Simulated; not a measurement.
CaClBr, SrClBr, BaClBr: one prototype (Janus 2H monolayer), with Ca, Sr, Ba on the same site. Each was relaxed with r2SCAN, and the gaps are read on those cells (d direct, i indirect). Simulated, non-magnetic, generated structures, which need not be known phases.

```csv
compound,a (Å),"gap, PBE (eV)","gap, r2SCAN (eV)","gap, HSE06 (eV)"
SrClBr,4.265,4.68 i (K–Γ (0.50) → M),5.09 i (K–Γ (0.50) → M),5.85 i (K–Γ (0.50) → Γ)
BaClBr,4.570,4.47 i (K–Γ (0.60) → Γ–M (0.80)),4.84 i (K–Γ (0.62) → Γ–M (0.83)),5.62 i (K–Γ (0.62) → M)
```

(1) Fill in the row for CaClBr.

## Answers

(1)
```
compound  a (Å)   gap, PBE (eV)  gap, r2SCAN (eV)  gap, HSE06 (eV)
  CaClBr  3.993  4.26 i (Γ → M)    4.70 i (Γ → M)   5.51 i (Γ → M)
```
Around Ca lie 3 Cl at 2.79 Å and 3 Br at 2.92 Å; around Cl lie 3 Ca at 2.79 Å; around Br lie 3 Ca at 2.92 Å.

Spin-orbit coupling is left out.

Where an edge lies off the special points, it is a point of the mesh or the k point where a search put PBE's edge or least direct gap, reused for the other functionals, whose own edges may lie a little apart.

The meshes of the hybrids are coarse, so their gaps aren't converged to the digits shown.

For some runs the program warns that the potential is rough where the density is thin, which bears on empty states near the vacuum.

Timing: 15 timed runs behind this (inputs of 3 atoms) took 3.3 s to 4.5 min of wall time each (median 13 s), on 4 threads of various AMD EPYC, Arm Neoverse and Intel Xeon processors. For example: PBE band structure (3 runs), 3.3 to 13 s each; HSE06 single point (3 runs), 58 s to 4.5 min each. Each time covers all that its run computed. The hosts were shared with other jobs. The program was a development build.
